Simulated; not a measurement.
# NbN under strain: 93Nb nuclear quadrupole resonance

Cell: a structure deposited in the COD, relaxed with PBE at fixed cell and then changed (z compressed by 3 %, ions relaxed).

```cif
data_structure
_symmetry_space_group_name_H-M 'P 1'
_symmetry_Int_Tables_number 1
_cell_length_a 2.9670
_cell_length_b 2.9670
_cell_length_c 5.3719
_cell_angle_alpha 90.000
_cell_angle_beta 90.000
_cell_angle_gamma 120.000
_cell_volume 40.95
loop_
_atom_site_label
_atom_site_type_symbol
_atom_site_fract_x
_atom_site_fract_y
_atom_site_fract_z
_atom_site_occupancy
Nb1 Nb 0.33333 0.66667 0.25000 1
Nb2 Nb 0.66667 0.33333 0.75000 1
N3 N 0.00000 0.00000 0.00000 1
N4 N 0.00000 0.00000 0.50000 1
```

Atoms are numbered from 1 in the order listed; like atoms form one site, named after its first atom.

All values are calculated (DFT, PBE, plane waves and PAW, scalar-relativistic, collinear spin, 420 eV cutoff, Γ-centred 18×18×9 k-points, Fermi–Dirac smearing 0.05 eV), not measured. Start moments as typed (μB): 2 on each Nb, none on the rest.

93Nb: I = 9/2, Q = -320.0 mb (year-2017 value). Static lattice, zero field.

Problem. At which frequencies do the 93Nb NQR lines lie?

Solution. For I = 9/2 and η = 0 the lines are |C_Q|/24 times 1, 2, 3 and 4; η shifts the lowest up most.

```tsv
site	atoms	V_zz (10²¹ V/m²)	C_Q (MHz)	η	line frequencies (MHz)
Nb	1, 2	3.51	-27.2	0.00	1.13, 2.27, 3.40, 4.53
```

An axis of threefold or higher order runs through Nb, so V_zz lies along it and η is zero.

The run finds no gap above 0.1 eV (a metal, or nearly one), so the gradients can move by 10 % or more with the k-mesh. Without spin–orbit coupling (the program notes it for Nb) the gradients can shift by some per cent, and by up to a factor of two, as the program warns. At this changed cell the PBE pressure is 17 GPa. The start moments die out, and the run ends without spin.

Run time: the run behind this (4 atoms in its input) took 17 s of wall time on one thread of AMD EPYC 9R14 (Zen 4), with a peak memory of 0.65 GiB. Command: `dft run input.yaml --threads 1 --pin off --max-ram 3072MiB --backend cpu --events-out ev --progress --plain --runs-dir out`. The host was shared with other jobs. The program was a development build.
